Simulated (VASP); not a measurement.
# CeO (Pm-3m) in VASP: further runs, part 2 of 2

VASP 6.6.1. Earlier steps stand in the parts before.

## Step 4: Single point, PBEsol+U, collinear spin, random start

This run uses another cell than the first one: it holds 2 atoms, not 4.

INCAR reads:

```
  PREC = Accurate
  ENCUT = 520
  EDIFF = 1E-6
  ISMEAR = 0
  SIGMA = 0.05
  LREAL = F
  LASPH = T
  NELM = 100
  ALGO = Normal
  ISIF = 2
  LWAVE = F
  LCHARG = F
  ISPIN = 2
  MAGMOM = -0.34 0
  LORBIT = 11
  LMAXMIX = 6
  LDAU = T
  LDAUTYPE = 2
  LDAUL = 3 -1
  LDAUU = 2 0
  LDAUJ = 0 0
  LDAUPRINT = 1
  GGA = PS
```

KPOINTS reads:

```
regular mesh
0
Gamma
  7 7 7
```

POSCAR reads:

```
CeO
1.0
    2.8880971600      0.0000000000      0.0000000000
    0.0000000000      2.8880971600      0.0000000000
    0.0000000000      0.0000000000      2.8880971600
Ce O
1 1
Direct
    0.0000000000      0.0000000000      0.0000000000
    0.5000000000      0.5000000000      0.5000000000
```

Potentials or basis: VASP PAW PBE potentials, release 64 (Ce, O).

The run is started by

```sh
cat potpaw_PBE.64/Ce/POTCAR potpaw_PBE.64/O/POTCAR > POTCAR
mpirun -np 1 vasp_std > vasp.out
```

OUTCAR:

```text
PREC = Accurate
   ENCUT = 520
   EDIFF = 1E-6
   ISMEAR = 0
   LREAL = F
   LASPH = T
   NELM = 100
   ISIF = 2
   ISPIN = 2
   LORBIT = 11
   GGA = PS

 ion  position               nearest neighbor table
   1  0.000  0.000  0.000-   2 2.50   2 2.50   2 2.50   2 2.50   2 2.50   2 2.50   2 2.50   2 2.50

   2  0.500  0.500  0.500-   1 2.50   1 2.50   1 2.50   1 2.50   1 2.50   1 2.50   1 2.50   1 2.50

  LATTYP: Found a simple cubic cell.
 ALAT       =     2.8880971600

  Lattice vectors:

 A1 = (   2.8880971600,   0.0000000000,   0.0000000000)
 A2 = (   0.0000000000,   2.8880971600,   0.0000000000)
 A3 = (   0.0000000000,   0.0000000000,   2.8880971600)

Analysis of symmetry for initial positions (statically):
=====================================================================
 Subroutine PRICEL returns:
 Original cell was already a primitive cell.

 Routine SETGRP: Setting up the symmetry group for a
 simple cubic supercell.

 Subroutine GETGRP returns: Found 48 space group operations
 (whereof 48 operations were pure point group operations)
 out of a pool of 48 trial point group operations.

The static configuration has the point symmetry O_h .

Analysis of symmetry for dynamics (positions and initial velocities):
=====================================================================
 Subroutine PRICEL returns:
 Original cell was already a primitive cell.

 Routine SETGRP: Setting up the symmetry group for a
 simple cubic supercell.

 Subroutine GETGRP returns: Found 48 space group operations
 (whereof 48 operations were pure point group operations)
 out of a pool of 48 trial point group operations.

The dynamic configuration has the point symmetry O_h .

Analysis of structural, dynamic, and magnetic symmetry:
=====================================================================
[... 527 lines left out ...]
      2      -6.6929      1.00000
      3      -5.8530      1.00000
      4      -5.8530      1.00000
      5      -5.7554      1.00000
      6       4.6075      1.00000
      7       4.6075      1.00000
      8       5.1447      1.00000
      9      14.3928      0.00000
     10      14.3928      0.00000
     11      14.4354      0.00000
     12      14.6300      0.00000
     13      14.9107      0.00000
 Fermi energy:        13.6656850472

 spin component 2

 k-point     1 :       0.0000    0.0000    0.0000
  band No.  band energies     occupation
      1     -22.9226      1.00000
      2      -6.8402      1.00000
      3      -3.2955      1.00000
      4      -3.2955      1.00000
      5      -3.2955      1.00000
      6       9.0900      1.00000
      7       9.0900      1.00000
      8       9.0900      1.00000
      9      10.2612      1.00000
     10      10.2612      1.00000
     11      14.1017      0.00000
     12      14.1017      0.00000
[... 291 lines left out ...]
  band No.  band energies     occupation
      1     -20.7146      1.00000
      2      -6.6968      1.00000
      3      -5.9088      1.00000
      4      -5.9088      1.00000
      5      -5.8005      1.00000
      6       4.6051      1.00000
      7       4.6051      1.00000
      8       5.1408      1.00000
      9      14.1572      0.00000
     10      14.1572      0.00000
     11      14.2031      0.00000
     12      14.5282      0.00000
     13      14.8358      0.00000

------------------------ aborting loop because EDIFF is reached ----------------------------------------

  FORCE on cell =-STRESS in cart. coord.  units (eV):
  Direction    XX          YY          ZZ          XY          YZ          ZX
  --------------------------------------------------------------------------------------
  -------------------------------------------------------------------------------------
  Total        5.3153467      5.3153467      5.3153467     -0.0000000     -0.0000000      0.0000000
  in kB      353.5141304    353.5141304    353.5141304     -0.0000000     -0.0000000      0.0000000
  external PRESSURE =     353.5141304 kB  Pullay stress =       0.0000000 kB

 VOLUME and BASIS-vectors are now :
 -----------------------------------------------------------------------------
  energy-cutoff  :      520.00
  volume of cell :       24.09
      direct lattice vectors                 reciprocal lattice vectors
     2.888097160  0.000000000  0.000000000     0.346248739  0.000000000  0.000000000
     0.000000000  2.888097160  0.000000000     0.000000000  0.346248739  0.000000000
     0.000000000  0.000000000  2.888097160     0.000000000  0.000000000  0.346248739

 POSITION                                       TOTAL-FORCE (eV/Angst)
 -----------------------------------------------------------------------------------
      0.00000      0.00000      0.00000         0.000000      0.000000      0.000000
      1.44405      1.44405      1.44405         0.000000      0.000000      0.000000
 -----------------------------------------------------------------------------------
    total drift:                                0.000000      0.000000     -0.000000

  FREE ENERGIE OF THE ION-ELECTRON SYSTEM (eV)
  ---------------------------------------------------
  free  energy   TOTEN  =       -14.9439271266 eV

  energy  without entropy=      -14.9387248994  energy(sigma->0) =      -14.94132601

 total charge

# of ion       s       p       d       f       tot
--------------------------------------------------
    1        2.013   5.677   1.463   1.133  10.286
    2        1.564   3.449   0.000   0.000   5.012
--------------------------------------------------
tot          3.577   9.126   1.463   1.133  15.299

 magnetization (x)

# of ion       s       p       d       f       tot
--------------------------------------------------
    1        0.001   0.000   0.002  -0.172  -0.169
    2       -0.001   0.004   0.000   0.000   0.004
--------------------------------------------------
tot          0.000   0.005   0.002  -0.172  -0.165
```

OSZICAR:

```text
N       E                     dE             d eps       ncg     rms          rms(c)
DAV:   1     0.155650334315E+03    0.15565E+03   -0.82444E+03  1064   0.193E+03
DAV:   2     0.116393888854E+01   -0.15449E+03   -0.14805E+03  1488   0.295E+02
[... 45 lines left out ...]
DAV:  48    -0.149439814471E+02   -0.16282E-04   -0.38765E-06  1018   0.129E-02    0.684E-02
DAV:  49    -0.149439645463E+02    0.16901E-04   -0.36501E-06   996   0.159E-02    0.662E-02
DAV:  50    -0.149439399748E+02    0.24571E-04   -0.87211E-06  1141   0.202E-02    0.645E-02
DAV:  51    -0.149439315262E+02    0.84486E-05   -0.13767E-06   806   0.106E-02    0.643E-02
DAV:  52    -0.149439267237E+02    0.48025E-05   -0.55732E-07   685   0.735E-03    0.644E-02
DAV:  53    -0.149439271266E+02   -0.40284E-06   -0.12835E-07   565   0.571E-03
   1 F= -.14943927E+02 E0= -.14941326E+02  d E =-.520223E-02  mag=    -0.1553
```

It took 45 s on 1 thread of Intel Xeon Platinum 8488C (Sapphire Rapids), shared host; peak memory 0.17 GiB.

Results:

```yaml
Free_energy: -14.9439 eV
Pressure: 35.4 GPa
Band_gap_on_the_k_mesh: none (metal or under the smearing width)
Net_moment: -0.16 μB per cell
Site_moments: Ce -0.17; O +0.00 μB
Valence_electrons_inside_the_program's_atomic_spheres: Ce 10.29; O 5.01
```

Eigenvalues of the final occupation matrices:
```csv
site,spin,trace,eigenvalues
site 1 f,1,0.49,0.04 0.05 0.05 0.05 0.10 0.10 0.10
site 1 f,2,0.65,0.04 0.05 0.05 0.05 0.16 0.16 0.16
```

Caveat: the magnetic or orbital state may not be the lowest; the pressure on the cell as given is tens of GPa; the PAW data sets were made with another functional, which shifts forces and pressure a little; spin-orbit coupling is left out, which moves the levels of the heavy elements.

## Step 5: Overview

```tsv
spin	k mesh	supercell matrix	gap on the mesh (eV)	pressure (GPa)	moment (μB)
collinear, antiferromagnetic start	6 × 6 × 6	[0, 1, 1, 1, 0, 1, 1, 1, 0]	none	37.1	0.00
collinear, zero start	7 × 7 × 7	-	none	34.9	0.00
collinear, random start	7 × 7 × 7	-	none	35.4	0.16
```

Alike in all rows: task single point; level PBEsol+U; potentials or basis VASP PAW PBE potentials, release 64 (Ce, O); Ce f U = 2 eV; cell as given; cutoff (eV) 520; smearing gaussian 0.05 eV.

Every run on the cell as given and a fine mesh finds a metal.

Caveats: the magnetic or orbital state may not be the lowest; the pressure on the cell as given is tens of GPa; the PAW data sets were made with another functional, which shifts forces and pressure a little; spin-orbit coupling is left out, which moves the levels of the heavy elements.

Total energies depend on the potentials used, so only differences within one code and one set of settings carry meaning.
